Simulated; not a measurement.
Reaction (formal exchange of groups at a Zn–O bond): `[SiH3]C[O][ZnH]` + `CCC=O` → `C[CH2][ZnH]` + `O=COC[SiH3]`

Gas-phase electronic energies from the program, PBE0-D4/def2-TZVP geometries. CCSD(T)/CBS is the MP2 limit (def2-TZVPP, def2-QZVPP) plus CCSD(T) − MP2 in def2-TZVPP, frozen cores. DFT in def2-TZVPP. Scalar relativity is left out up to krypton. Each species was taken in one conformer, which may not be the lowest.

(1) Is it downhill or uphill in electronic energy at CCSD(T)/CBS, and by how much? (Estimate.)

(2) What do these levels give: ωB97M-V, PBE0, HF/def2-TZVPP, CCSD(T)/def2-TZVPP, MP2/def2-QZVPP, SCS-MP2/def2-QZVPP? (Best estimate.)

Largest T1 diagnostic among the species: 0.017.

Answers

(1) The program gave: Uphill: ΔE = +23.6 kJ/mol.

(2) Computed: ωB97M-V 15.2, PBE0 11.6, HF/def2-TZVPP 26.5, CCSD(T)/def2-TZVPP 18.3, MP2/def2-QZVPP 19.8, SCS-MP2/def2-QZVPP 24.0 kJ/mol.

In def2-TZVPP, CCSD(T) changes the Hartree–Fock value by −8.2 kJ/mol (the triples alone add −2.9 kJ/mol) and MP2 by −11.0 kJ/mol.

Wall-clock times of runs on species here (9 to 11 atoms): PBE0-D4/def2-TZVPP single point (4 runs), 1 to 3.6 s each; PBE0-D4/def2-TZVP vibrational analysis (2 runs), 49 to 71 s each. They ran on 4 threads of various AMD EPYC and Arm Neoverse processors. The hosts were shared, so the times are rough. The program was a development build.
